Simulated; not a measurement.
# Step by step: Rb₂S, relaxation of cell and atoms

The calculation used an electronic-structure code, DFT, PBE, PAW with the program's default frozen-core files, scalar-relativistic.

Command: `dft run input.yaml --threads 1 --pin off --max-ram 3072MiB --backend cpu --events-out ev --progress --plain --runs-dir out` The run took about 26 s on 1 thread of a shared machine.

```yaml
crystal:
  lattice:
    - [0.0, 3.6854175856, 3.6854175856]
    - [3.6854175856, 0.0, 3.6854175856]
    - [3.6854175856, 3.6854175856, 0.0]
  atoms:
    - { symbol: S, position: [0.0, 0.0, 0.0] }
    - { symbol: Rb, position: [0.25, 0.25, 0.25] }
    - { symbol: Rb, position: [0.75, 0.75, 0.75] }
kpoints:
  mp_grid: { grid: [10, 10, 10] }
scf:
  occupations: { method: fermi_dirac, width: 0.05 }
hamiltonian:
  xc: pbe
  pseudopotentials: { kind: paw }
output:
  forces: true
  stress: true
  write_density: true
  write_potential: true
  elf: true
  volumetric_format: npy
relax:
  f_tol: 0.005
  max_steps: 80
  cell: {}
```

The cell is built from the fluorite type as a first guess.

The cutoff is 420 eV; energies and pressures of the walk include the program's estimate of the Pulay term.

Each frame lists the cell vectors (Å), then Cartesian positions (Å); symmetry keeps all forces zero. Free energies count from the first step, -7439.5821 eV.

The walk took 5 evaluations in all; steps that aren't listed are left out.

Step 1: E = 0.0 meV, P = 4.28 GPa

```
cell 0.0000 3.6854 3.6854 3.6854 0.0000 3.6854 3.6854 3.6854 0.0000
S     0.0000    0.0000    0.0000
Rb    1.8427    1.8427    1.8427
Rb    5.5281    5.5281    5.5281
```

Step 2: E = -203.1 meV, P = 1.11 GPa

```
cell 0.0000 3.8365 3.8365 3.8365 0.0000 3.8365 3.8365 3.8365 0.0000
S     0.0000    0.0000    0.0000
Rb    1.9183    1.9183    1.9183
Rb    5.7548    5.7548    5.7548
```

Step 3: E = -225.1 meV, P = 0.26 GPa

```
cell 0.0000 3.8956 3.8956 3.8956 0.0000 3.8956 3.8956 3.8956 0.0000
S     0.0000    0.0000    0.0000
Rb    1.9478    1.9478    1.9478
Rb    5.8435    5.8435    5.8435
```

Question: How does the relaxation end?

Answer: It converges, with a = 7.828 Å, b = 7.828 Å, c = 7.828 Å, α = 90.00°, β = 90.00°, γ = 90.00° (conventional cell, space group Fm-3m). The last solve (on a basis chosen afresh for the final cell, so its energy is not quite comparable) gives E = -226.9 meV, P = 0.03 GPa:
```
cell 0.0000 3.9140 3.9140 3.9140 0.0000 3.9140 3.9140 3.9140 0.0000
S     0.0000    0.0000    0.0000
Rb    1.9570    1.9570    1.9570
Rb    5.8710    5.8710    5.8710
```
